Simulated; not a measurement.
The calculation used DFT PBE, scalar-relativistic, plane waves, PAW. All cells share a 420 eV cutoff and Γ-centred k meshes spaced at most about 0.3 Å⁻¹ (about 0.25 or finer for metals, 2π included). No spin polarisation.

Temperature and zero-point effects are left out.

Question: Order these relaxed structures of Zn₅O₂ by energy, lowest first, with the energy over the lowest of them.
A.

Space group P-3m1 (No. 164). a = 3.409 Å, b = 3.409 Å, c = 10.384 Å, α = 90.00°, β = 90.00°, γ = 120.00°
| atom | site | symmetry | x | y | z |
| --- | --- | --- | --- | --- | --- |
| Zn | 2d | 3m. | 0.3333 | 0.6667 | 0.3843 |
| Zn | 2d | 3m. | 0.6667 | 0.3333 | 0.1627 |
| Zn | 1a | -3m. | 0.0000 | 0.0000 | 0.0000 |
| O | 2d | 3m. | 0.6667 | 0.3333 | 0.3858 |

B.

Space group I4/mmm (No. 139). a = 7.623 Å, b = 7.623 Å, c = 5.538 Å, α = 90.00°, β = 90.00°, γ = 90.00°
```json
{"atom": "Zn", "site": "8i", "symmetry": "m2m.", "x": "0.0000", "y": "0.6902", "z": "0.0000"}
{"atom": "Zn", "site": "2a", "symmetry": "4/mmm", "x": "0.0000", "y": "0.0000", "z": "0.0000"}
{"atom": "O", "site": "4d", "symmetry": "-4m2", "x": "0.0000", "y": "0.5000", "z": "0.7500"}
```

Answer: A (0 meV/atom), B (33 meV/atom). Counting Zn atoms around O (those within 1.25 times the shortest such distance or 1.15 times the sum of covalent radii; a plus sign parts nearer from farther groups): A has O 3+2; B has O 4. Both come from invented guesses. The lowest form computed isn't among them: it has space group P3m1 (No. 156), 14.1 Å³/atom and lies 105 meV/atom below the best shown.

Cells relaxed within their symmetry can be saddle points. Some candidate types were left out of the draw beforehand, so a known form may be missing.
